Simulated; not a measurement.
## The polar optical mode of KI at 2.1 GPa, worked through

Level of theory: DFT PBE, scalar-relativistic, plane waves, PAW. Settings: 420 eV plane-wave cutoff, Γ-centred 6×6×6 mesh, fixed occupations. No spin polarisation. Phonons by linear response, acoustic sum rule imposed.

The cell is fixed (symmetry leaves no force on the atoms) and stands under 2.1 GPa:
Space group Pm-3m (No. 221). a = 4.166 Å, b = 4.166 Å, c = 4.166 Å, α = 90.00°, β = 90.00°, γ = 90.00°
```csv
atom,site,symmetry,x,y,z
K,1a,m-3m,0.0000,0.0000,0.0000
I,1b,m-3m,0.5000,0.5000,0.5000
```

The cell is the ideal cubic caesium chloride prototype; this isn't the usual structure of the compound. Spin–orbit coupling is left out, which matters for heavy elements. The run warned that the force constants aren't converged on this k mesh, so the frequencies and all that is formed from them are rough.

Linear response gives ν_TO = 93.6 cm⁻¹, Born charges ±1.231 e (positive on K) and ε∞ = 3.430. The primitive cell holds 72.288 Å³, and the masses are 39.098 and 126.904 amu.

Question: Find ν_LO and the static dielectric constant.

Answer: The long-wave field adds a restoring force: ω_LO² − ω_TO² = Z*²e²/(ε_vac ε∞ μV). In these units ν_LO² − ν_TO² = 4.92064×10⁷ Z*²/(μ V ε∞) cm⁻², with μ = m₁m₂/(m₁ + m₂) = 29.890 amu: 10054 cm⁻². So ν_LO = √(93.6² + 10054) = 137.2 cm⁻¹, and the run gives 137.2. Lyddane–Sachs–Teller then gives ε0 = ε∞ (ν_LO/ν_TO)² = 7.37, against 7.37 in the run (it forms both from the same three quantities, so the match checks the arithmetic only). Between ν_TO and ν_LO the dielectric function is negative and an undamped crystal reflects fully: a reststrahlen band from 72.9 to 106.8 μm.

Question: What do the Clausius–Mossotti polarisability and the Szigeti charge come to?

Answer: With the Lorentz local field, α = (3V/4π)(ε∞ − 1)/(ε∞ + 2) = 7.72 Å³ for the pair, and e_S = 3Z*/(ε∞ + 2) = 0.68 e. The Born charge includes the electrons' response to the dipole's own local field, and e_S takes that enhancement out. The Lorentz field assumes point-like polarisable ions, a fair picture at this small ε∞.

Question: How strongly does a slow electron couple to the LO mode?

Answer: For one isotropic parabolic band, Fröhlich's constant is α_F = (1/ε∞ − 1/ε0) √(m* Ry/ħω_LO), with Ry = 13.606 eV, ħω_LO = 17.0 meV and m* in free-electron masses: α_F = 0.1557 × 28.28 × √m* = 4.41 √m*. The band mass isn't part of this run; for m* = 0.1, 0.3 and 1 it gives 1.39, 2.41, 4.41. In weak coupling the polaron lies α_F ħω_LO below the band edge (41 meV at m* = 0.3) with a mass m*(1 + α_F/6); past α_F of about 5 or 6 that expansion fails. A semilocal functional's ε∞ tends to be too large, which taken alone lowers α_F.

Cost: 1 run of about 1.1 core-minutes, on Arm Neoverse N1 (shared hosts).